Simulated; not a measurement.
**Se: from a trial structure to a relaxed crystal**

Theory: DFT PBEsol, scalar-relativistic, plane waves, PAW. Cutoff 420 eV, Γ-centred k mesh, Gaussian smearing, no spin polarisation in the final step.

This is the end of a relaxation of cell and atoms.

```xyz
1
Lattice="1.9563 1.1295 1.6280 -1.9563 1.1295 1.6280 0.0000 -2.2589 1.6280" Properties=species:S:1:pos:R:3 pbc="T T T"
Se    0.0000    0.0000    0.0000
```

Energies count from the standard state of Se at the same level.

What space group does it have?

R-3m (No. 166). Conventional cell: a = 3.913 Å, c = 4.884 Å. Se is coordinated by 6 Se at 2.78 Å.

How far above the standard state of Se does it lie?

0.09 eV/atom.

Is it a metal?

Yes, bands cross the Fermi level on the 15×15×15 mesh.

The final run used a 15×15×15 mesh on its 1-atom cell and 0.10 eV smearing. The k mesh leaves about 4 meV/atom of noise in metals. The cell came from a trial start, so Se may not exist in this structure.

Timing: 4 timed runs behind this took 0.68 to 11 s of wall time each, on one thread (processor not recorded). For example: PBEsol single point, 0.68 s; PBEsol cell relaxation (2 runs), 5.2 to 11 s each. The times give a sense of scale, and aren't a controlled comparison. The program was a development build.
